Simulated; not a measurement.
# ZrSe2 (fluorite): the equilibrium volume

At what volume is ZrSe2 (fluorite) free of pressure? This structure was made by substitution into a known type, so it needn't be the compound's stable form.

Computed with an electronic-structure code (DFT PBE, scalar-relativistic, plane waves, PAW, unless a step's input says otherwise).

**1. The system as given**

It takes space group Fm-3m (No. 225, cubic). The conventional cell has a = 6.429 Å, b = 6.429 Å, c = 6.429 Å, α = 90.00°, β = 90.00°, γ = 90.00°. Around Zr (site symmetry m-3m) lie 8 Se at 2.78 Å. Se (site symmetry -43m) has 4 Zr at 2.78 Å in its first shell of neighbours.

Structure file:

```
CELL_PARAMETERS angstrom
0.00000 3.21434 3.21434
3.21434 0.00000 3.21434
3.21434 3.21434 0.00000
ATOMIC_POSITIONS crystal
Zr 0.00000 0.00000 0.00000
Se 0.25000 0.25000 0.25000
Se 0.75000 0.75000 0.75000
```

**2. At the starting volume**

input.yaml

```yaml
crystal:
  lattice:
    - [0.0, 3.2143398887, 3.2143398887]
    - [3.2143398887, 0.0, 3.2143398887]
    - [3.2143398887, 3.2143398887, 0.0]
  atoms:
    - { symbol: Zr, position: [0.0, 0.0, 0.0] }
    - { symbol: Se, position: [0.25, 0.25, 0.25] }
    - { symbol: Se, position: [0.75, 0.75, 0.75] }
basis:
  ecutwfc: 420
  ecutrho_ratio: 4
kpoints:
  mp_grid: { grid: [10, 10, 10] }
hamiltonian:
  xc: pbe
scf:
  occupations: { method: gaussian, width: 0.05 }
output:
  forces: true
  stress: true
  eigenvalues: true
```

Launch:

```bash
$ dft run input.yaml --threads 2 --pin off --max-ram 2662MiB --backend cpu --events-out ev --progress --plain --runs-dir out
```

After this run come: A step to a new volume; A step to a new volume.

**Question.** What will these runs give? Wanted: volume; pressure; conventional cell; gap on the mesh.

The runs gave:

| quantity | value |
| --- | --- |
| volume | 23.950 Å³/atom |
| pressure | -0.07 GPa |
| conventional cell | a = 6.599 Å, b = 6.599 Å, c = 6.599 Å, α = 90.00°, β = 90.00°, γ = 90.00° |
| gap on the mesh | none (metal) |

In words: From the first run shown, the volume went from 22.14 to 23.95 Å³/atom (+8.2 %) in 3 runs, where the pressure is zero within 0.07 GPa.

Timing: 3 timed runs behind this (PBE single point; inputs of 3 atoms) took 2.4 to 2.5 s of wall time each, on 2 threads of Arm Neoverse V2. The hosts were shared, and the program was a development build.
